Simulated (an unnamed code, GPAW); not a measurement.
# benzene-1,4-diselenol between two Al chains: relaxation, then transmission at several levels, part 3 of 4

Aim: the conductance of benzene-1,4-diselenol between two Al chains after relaxation, and whether geometry, basis or functional moves it most.

GPAW 26.7.0 and the unnamed code; unnamed-code plane waves; relaxation of the junction with the lead ends held; PAW set soft_1 (the session's first sound run).

So far, transmission at the Fermi level (one spin): step 3 (plane-wave reference (PBE)) 0.0164. Also open channels of the lead at the Fermi level (one spin): step 3 2.

## (4) GPAW, dzp

The script solves lead and junction separately, takes H and S in the orbital basis, and joins semi-infinite leads through their self-energies; the dzp basis is the working standard.

This step: GPAW LCAO, PAW setups; Landauer transmission from Green's functions with principal layers (ASE), zero bias (GPAW 26.7.0).

Input file run.py:

```python
import json
import numpy as np
from ase import Atoms
from ase.transport.calculators import TransportCalculator
from gpaw import GPAW, FermiDirac
from gpaw.lcao.tools import get_lcao_hamiltonian
from scipy.linalg import eigh

# The junction with lead layers at both ends, along the third cell vector
device = Atoms(
    ['Al', 'Al', 'Al', 'Al', 'Al', 'Al', 'Al', 'Se', 'C', 'H', 'H', 'C', 'C', 'C', 'C', 'H', 'H', 'C', 'Se', 'Al', 'Al', 'Al', 'Al', 'Al', 'Al', 'Al'],
    positions=[
        [5.40150, 5.52663, 1.20000],
        [5.40150, 5.52663, 3.60000],
        [5.40150, 5.52663, 6.00000],
        [5.40150, 5.52663, 8.40000],
        [5.40150, 5.52663, 10.80000],
        [3.72549, 5.03018, 12.65632],
        [4.63014, 4.96844, 15.08967],
        [3.42534, 3.77569, 16.75275],
        [4.57748, 3.83398, 18.30977],
        [2.88132, 3.65098, 19.64258],
        [6.47331, 3.98204, 17.26480],
        [3.96736, 3.72294, 19.56667],
        [5.97368, 3.91838, 18.23435],
        [4.74115, 3.68294, 20.72784],
        [6.74564, 3.90982, 19.39677],
        [4.24707, 3.55851, 21.69371],
        [7.83136, 3.98562, 19.32115],
        [6.13610, 3.78435, 20.65277],
        [7.28979, 3.66720, 22.20607],
        [6.05612, 4.79563, 23.89188],
        [6.96154, 4.81692, 26.32816],
        [5.40150, 5.52663, 28.21471],
        [5.40150, 5.52663, 30.61471],
        [5.40150, 5.52663, 33.01471],
        [5.40150, 5.52663, 35.41471],
        [5.40150, 5.52663, 37.81471]],
    cell=[[10.80301, 0.0, 0.0], [0.0, 11.05327, 0.0], [0.0, 0.0, 39.01471]],
    pbc=True)

# One principal layer of the lead: the first 4 atoms of the device
lead = Atoms(
    ['Al', 'Al', 'Al', 'Al'],
    positions=[
        [5.40150, 5.52663, 1.20000],
        [5.40150, 5.52663, 3.60000],
        [5.40150, 5.52663, 6.00000],
        [5.40150, 5.52663, 8.40000]],
    cell=[[10.80301, 0.0, 0.0], [0.0, 11.05327, 0.0], [0.0, 0.0, 9.6]],
    pbc=True)

settings = dict(mode='lcao', basis='dzp', xc='PBE', h=0.2,
                occupations=FermiDirac(0.1), maxiter=250,
                mixer=dict(beta=0.1, nmaxold=8, weight=100.0),
                convergence=dict(density=0.0001))
energies = np.arange(-2, 2 + 1e-9, 0.025)
eta = 0.0001
n1, n2 = 1, 1
# k and -k transmit alike, so half of the mesh across the current serves
mesh = [(i, j) for i in range(n1) for j in range(n2) if (i, j) <= (-i % n1, -j % n2)]
weights = np.array([1 if (i, j) == (-i % n1, -j % n2) else 2 for i, j in mesh]) / (n1 * n2)

# [... helper functions left out ...]
fermi_lead = ground_state(lead, (1, 1, 12), 'lead.txt')
fermi_device = ground_state(device, (1, 1, 2), 'device.txt')
# [... loop over the mesh left out, but for ...]
        # Shift the lead onto the potential of the device's first layer
        shift = ((H[:, 0, 0] - H0[:, 0, 0]) / S0[0, 0]).real.mean()
# [...]
kT = 8.617333e-5 * 300
bias = [0.1, 0.2, 0.5, 1.0, 1.5, 2.0]
# [... integrals and printing left out ...]
```

Launch:

```
> OMP_NUM_THREADS=1 OPENBLAS_NUM_THREADS=1 python run.py
```

The log of the run:

```text
basis functions: device 306, principal layer 52
Fermi level: lead -3.4669 eV, device -3.2395 eV; lead shifted by 0.0193 eV
largest coupling past the next layer 1.40e-15 eV, largest misfit of the first layer 0.069 eV
  E-E_F (eV)   T (one spin)  channels
    -2.000    7.6081e-04    1.0000
    -1.975    4.1741e-03    1.0000
    -1.950    4.7760e-03    1.0000
    -1.925    4.8934e-03    1.0000
    -1.900    4.8454e-03    1.0000
    -1.875    4.7153e-03    1.0000
    -1.850    4.5296e-03    1.0000
    -1.825    4.2943e-03    1.0000
    -1.800    4.0050e-03    1.0000
    -1.775    3.6510e-03    1.0000
    -1.750    3.2173e-03    1.0000
    -1.725    2.6868e-03    1.0000
    -1.700    2.0480e-03    1.0000
    -1.675    1.3123e-03    1.0000
    -1.650    5.5816e-04    1.0000
    -1.625    3.3765e-05    1.0000
[...]
1.825    7.9654e-02    3.0000
     1.850    8.6011e-02    3.0000
     1.875    9.3267e-02    3.0000
     1.900    1.0148e-01    3.0000
     1.925    1.1072e-01    3.0000
     1.950    1.2104e-01    3.0000
     1.975    1.3250e-01    3.0000
     2.000    1.4512e-01    3.0000
conductance at 300 K: 0.016444 G0 a cell; thermopower -24.87 uV/K
current from the zero-bias T(E) at 0.1 V: 0.12703 uA
current from the zero-bias T(E) at 0.2 V: 0.25186 uA
current from the zero-bias T(E) at 0.5 V: 0.60093 uA
current from the zero-bias T(E) at 1.0 V: 1.1253 uA
current from the zero-bias T(E) at 1.5 V: 1.6419 uA
current from the zero-bias T(E) at 2.0 V: 2.2013 uA
```

Numbers from this step:

- conductance: 0.01644 G₀
- thermopower: -24.87 μV/K
- largest coupling past the next principal layer: 1.40e-15 eV
- largest misfit of the first principal layer: 0.06948 eV
- shift that aligns the lead: 0.01934 eV
- basis functions of the junction: 306
- basis functions of a principal layer: 52
- transmission at the Fermi level (one spin): 0.01660

One spin. Table of transmission, zone mean by energy, zero at the Fermi level:

```
energy (eV)  transmission, zone mean
     -2.000                   7.6e-4
     -1.800                  0.00400
     -1.600                   3.8e-4
     -1.425                    0.109
     -1.400                   0.0928
     -1.200                   3.8e-8
     -1.000                  9.6e-12
     -0.800                  2.3e-11
     -0.600                  5.5e-12
     -0.400                  4.3e-11
     -0.200                  0.00479
      0.000                   0.0166
      0.200                   0.0245
      0.400                   0.0266
      0.600                   0.0266
      0.800                   0.0273
      1.000                   0.0325
      1.200                   0.0453
      1.400                   0.0565
      1.600                   0.0547
      1.800                   0.0741
      2.000                    0.145
```

Crossings of the lead's bands, unfolded to its shortest repeat. Open channels, zone mean against energy, zero at the Fermi level:

energy (eV), open channels, zone mean and a bar:
```
   -2.000       1.00 ##########
   -1.900       1.00 ##########
   -1.800       1.00 ##########
   -1.700       1.00 ##########
   -1.600       1.00 ##########
   -1.500       1.00 ##########
   -1.400       1.00 ##########
   -1.300       1.00 ##########
   -1.200       0.00 
   -1.100       0.00 
   -1.000       0.00 
   -0.900       0.00 
   -0.800       0.00 
   -0.700       0.00 
   -0.600       0.00 
   -0.500       0.00 
   -0.400       0.00 
   -0.300       2.00 ####################
   -0.200       2.00 ####################
   -0.100       2.00 ####################
    0.000       2.00 ####################
    0.100       2.00 ####################
    0.200       2.00 ####################
    0.300       2.00 ####################
    0.400       2.00 ####################
    0.500       2.00 ####################
    0.600       2.00 ####################
    0.700       2.00 ####################
    0.800       2.00 ####################
    0.900       2.00 ####################
    1.000       3.00 ##############################
    1.100       3.00 ##############################
    1.200       3.00 ##############################
    1.300       3.00 ##############################
    1.400       3.00 ##############################
    1.500       3.00 ##############################
    1.600       3.00 ##############################
    1.700       3.00 ##############################
    1.800       3.00 ##############################
    1.900       3.00 ##############################
    2.000       3.00 ##############################
```

Not self-consistent under bias; the bias window is split evenly. The current through one cell, from the zero-bias transmission by bias:

```
bias (V)  current through one cell, from the zero-bias transmission (μA)
   0.100                                                           0.127
   0.200                                                           0.252
   0.500                                                           0.601
   1.000                                                            1.13
   1.500                                                            1.64
   2.000                                                            2.20
```

The transmission of the three most open eigenchannels by energy, zero at the Fermi level:

```
energy (eV)  channel 1  channel 2  channel 3
     -2.000     7.6e-4          0          0
     -1.800    0.00400          0          0
     -1.600     3.8e-4          0          0
     -1.400     0.0928          0          0
     -1.200     3.8e-8          0          0
     -1.000    9.6e-12          0          0
     -0.800    2.3e-11          0          0
     -0.600    5.5e-12          0          0
     -0.400    4.0e-11    2.8e-12          0
     -0.200    0.00453     2.6e-4          0
      0.000     0.0153    0.00127          0
      0.200     0.0221    0.00244          0
      0.400     0.0225    0.00409          0
      0.600     0.0202    0.00639          0
      0.800     0.0189    0.00839          0
      1.000     0.0214     0.0111     9.6e-6
      1.200     0.0306     0.0146     6.5e-5
      1.400     0.0359     0.0204     1.9e-4
      1.600     0.0355     0.0188     4.3e-4
      1.800     0.0663    0.00704     7.7e-4
      2.000      0.141    0.00315    0.00114
```

At the Fermi level T is 0.0166 against 0.0164 in plane waves. Couplings past the next layer reach 1.4e-15 eV, small enough to drop; the matrix elements of the cell's first layer differ from the bulk lead's by up to 0.069 eV. That layer keeps its own values in the calculation, and only beyond it is the lead taken as perfect. The Fermi levels of lead and junction count from different zeros of potential, one for each periodic cell; with both set to zero, the small remaining shift is what aligns them. By hand: G = 0.01644 × 77.48 μS = 1.27 μS, a resistance of 785 kΩ; at 0.1 V a linear junction would pass 0.127 μA, and the integral over the bias window gives 0.127 μA. Mott's formula, S = -(π²/3)(k_B²T/e) d ln T/dE, has the prefactor 7.33 μV/K·eV at 300 K; T = 0.01512 at -0.025 eV and 0.01799 at 0.025 eV give a slope of 3.48 per eV and S = -25.5 μV/K, beside -24.9 μV/K from the thermal integral, which interpolates the same grid.

## (5) GPAW, szp: basis = "szp(dzp)"

One radial function a shell plus polarisation makes the matrices smaller; the question is what that costs.

run.py, as its differences from that of step 4:

```diff
@@ -52,3 +52,3 @@
 
-settings = dict(mode='lcao', basis='dzp', xc='PBE', h=0.2,
+settings = dict(mode='lcao', basis='szp(dzp)', xc='PBE', h=0.2,
                 occupations=FermiDirac(0.1), maxiter=250,
```

The log of the run:

```text
basis functions: device 214, principal layer 36
Fermi level: lead -3.9591 eV, device -3.6879 eV; lead shifted by 0.0263 eV
largest coupling past the next layer 1.40e-15 eV, largest misfit of the first layer 0.081 eV
  E-E_F (eV)   T (one spin)  channels
    -2.000    2.8708e-03    1.0000
    -1.975    4.5524e-03    1.0000
    -1.950    5.4916e-03    1.0000
[...]
1.975    8.5401e-01    3.0000
     2.000    8.4032e-01    3.0000
conductance at 300 K: 0.01945 G0 a cell; thermopower -28.33 uV/K
current from the zero-bias T(E) at 0.1 V: 0.1502 uA
current from the zero-bias T(E) at 0.2 V: 0.2976 uA
current from the zero-bias T(E) at 0.5 V: 0.71466 uA
current from the zero-bias T(E) at 1.0 V: 1.3988 uA
current from the zero-bias T(E) at 1.5 V: 2.1334 uA
current from the zero-bias T(E) at 2.0 V: 3.0208 uA
```

Numbers from this step:

| Property | Result |
| --- | --- |
| conductance | 0.01945 G₀ |
| thermopower | -28.33 μV/K |
| largest misfit of the first principal layer | 0.08063 eV |
| shift that aligns the lead | 0.02628 eV |
| basis functions of the junction | 214 |
| basis functions of a principal layer | 36 |
| transmission at the Fermi level (one spin) | 0.01966 |

The conductance, 0.0195 G₀, lies 18 % above that of the dzp run.

## (6) Minimal basis

The minimal basis is the cheapest rung: no second zeta and no polarisation.

run.py, as its differences from that of step 5:

```diff
@@ -52,3 +52,3 @@
 
-settings = dict(mode='lcao', basis='szp(dzp)', xc='PBE', h=0.2,
+settings = dict(mode='lcao', basis='sz(dzp)', xc='PBE', h=0.2,
                 occupations=FermiDirac(0.1), maxiter=250,
```

The log of the run:

```text
basis functions: device 92, principal layer 16
Fermi level: lead -4.2247 eV, device -3.9074 eV; lead shifted by 0.0346 eV
largest coupling past the next layer 1.14e-15 eV, largest misfit of the first layer 0.092 eV
  E-E_F (eV)   T (one spin)  channels
    -2.000    3.5840e-03    1.0000
    -1.975    4.5492e-03    1.0000
    -1.950    5.2564e-03    1.0000
[...]
1.975    7.0024e-01    3.0000
     2.000    7.6847e-01    3.0000
conductance at 300 K: 0.021503 G0 a cell; thermopower -25.99 uV/K
current from the zero-bias T(E) at 0.1 V: 0.16606 uA
current from the zero-bias T(E) at 0.2 V: 0.32902 uA
current from the zero-bias T(E) at 0.5 V: 0.7875 uA
current from the zero-bias T(E) at 1.0 V: 1.5241 uA
current from the zero-bias T(E) at 1.5 V: 2.2902 uA
current from the zero-bias T(E) at 2.0 V: 3.1945 uA
```

This step gave:

| Quantity | Value |
| --- | --- |
| conductance | 0.02150 G₀ |
| thermopower | -25.99 μV/K |
| largest coupling past the next principal layer | 1.14e-15 eV |
| largest misfit of the first principal layer | 0.09216 eV |
| shift that aligns the lead | 0.03460 eV |
| basis functions of the junction | 92 |
| basis functions of a principal layer | 16 |
| transmission at the Fermi level (one spin) | 0.02172 |

One spin. Transmission, zone mean against energy, zero at the Fermi level:

```
energy (eV)  transmission, zone mean
     -2.000                  0.00358
     -1.900                  0.00628
     -1.800                  0.00715
     -1.700                   1.7e-4
     -1.600                   1.5e-9
     -1.500                   1.5e-9
     -1.400                  1.1e-10
     -1.300                  6.0e-12
     -1.200                  1.3e-12
     -1.100                        0
     -1.000                        0
     -0.900                  1.8e-12
     -0.800                  2.6e-10
     -0.700                  1.2e-11
     -0.600                        0
     -0.500                        0
     -0.400                  2.0e-10
     -0.300                  0.00232
     -0.200                  0.00588
     -0.100                   0.0132
      0.000                   0.0217
      0.100                   0.0284
      0.200                   0.0326
      0.300                   0.0353
      0.400                   0.0376
      0.500                   0.0391
      0.600                   0.0394
      0.700                   0.0395
      0.800                   0.0425
      0.900                   0.0472
      1.000                   0.0544
      1.100                   0.0650
      1.200                   0.0801
      1.300                    0.101
      1.400                    0.129
      1.500                    0.167
      1.600                    0.224
      1.700                    0.333
      1.800                    0.650
      1.850                     1.20
      1.900                    0.670
      2.000                    0.768
```

The conductance, 0.0215 G₀, lies 31 % above that of the dzp run.

## (7) RPBE in the dzp basis: xc = "RPBE"

Back in the dzp basis, the functional changes from PBE to RPBE, to set the spread between functionals beside that between bases.

run.py, as its differences from that of step 6:

```diff
@@ -52,3 +52,3 @@
 
-settings = dict(mode='lcao', basis='sz(dzp)', xc='PBE', h=0.2,
+settings = dict(mode='lcao', basis='dzp', xc='RPBE', h=0.2,
                 occupations=FermiDirac(0.1), maxiter=250,
```

The log of the run:

```text
basis functions: device 306, principal layer 52
Fermi level: lead -3.4121 eV, device -3.1785 eV; lead shifted by 0.0181 eV
largest coupling past the next layer 1.61e-15 eV, largest misfit of the first layer 0.066 eV
  E-E_F (eV)   T (one spin)  channels
    -2.000    1.7605e-03    1.0000
    -1.975    4.1719e-03    1.0000
    -1.950    4.6487e-03    1.0000
[...]
1.975    1.1992e-01    3.0000
     2.000    1.3140e-01    3.0000
conductance at 300 K: 0.015424 G0 a cell; thermopower -24.88 uV/K
current from the zero-bias T(E) at 0.1 V: 0.11919 uA
current from the zero-bias T(E) at 0.2 V: 0.23656 uA
current from the zero-bias T(E) at 0.5 V: 0.56687 uA
current from the zero-bias T(E) at 1.0 V: 1.0646 uA
current from the zero-bias T(E) at 1.5 V: 1.5536 uA
current from the zero-bias T(E) at 2.0 V: 2.0795 uA
```

Numbers from this step:

```
conductance                                    : 0.01542 G₀
thermopower                                    : -24.88 μV/K
largest coupling past the next principal layer : 1.61e-15 eV
largest misfit of the first principal layer    : 0.06636 eV
shift that aligns the lead                     : 0.01814 eV
basis functions of the junction                : 306
basis functions of a principal layer           : 52
transmission at the Fermi level (one spin)     : 0.01555
```

One spin. Transmission, zone mean against energy, zero at the Fermi level:

```
energy (eV)  transmission, zone mean
     -2.000                  0.00176
     -1.900                  0.00465
     -1.800                  0.00374
     -1.700                  0.00175
     -1.600                   6.4e-4
     -1.500                   0.0600
     -1.450                    0.115
     -1.400                   0.0965
     -1.300                   0.0117
     -1.200                   5.4e-8
     -1.100                  1.0e-10
     -1.000                  7.7e-12
     -0.900                  3.7e-12
     -0.800                  1.6e-11
     -0.700                   5.9e-7
     -0.600                  5.0e-12
     -0.500                        0
     -0.400                  4.2e-11
     -0.300                  0.00151
     -0.200                  0.00460
     -0.100                  0.00983
      0.000                   0.0155
      0.100                   0.0203
      0.200                   0.0232
      0.300                   0.0247
      0.400                   0.0252
      0.500                   0.0253
      0.600                   0.0252
      0.700                   0.0252
      0.800                   0.0258
      0.900                   0.0272
      1.000                   0.0296
      1.100                   0.0354
      1.200                   0.0424
      1.300                   0.0494
      1.400                   0.0535
      1.500                   0.0527
      1.600                   0.0510
      1.700                   0.0547
      1.800                   0.0675
      1.900                   0.0919
      2.000                    0.131
```

The conductance, 0.0154 G₀, lies 6.2 % below that of the dzp run.

(Part 3 of 4 ends here.)

[Logs are printed without paths, hosts, clocks, repeated set-up lines and the standing remarks that a program may print on its own settings, such as how far it seeks lower states.]

[Hosts, paths, dates, database ids (printed as entryN), source tags and the programs' standing remarks are cut or masked in the printed files.]
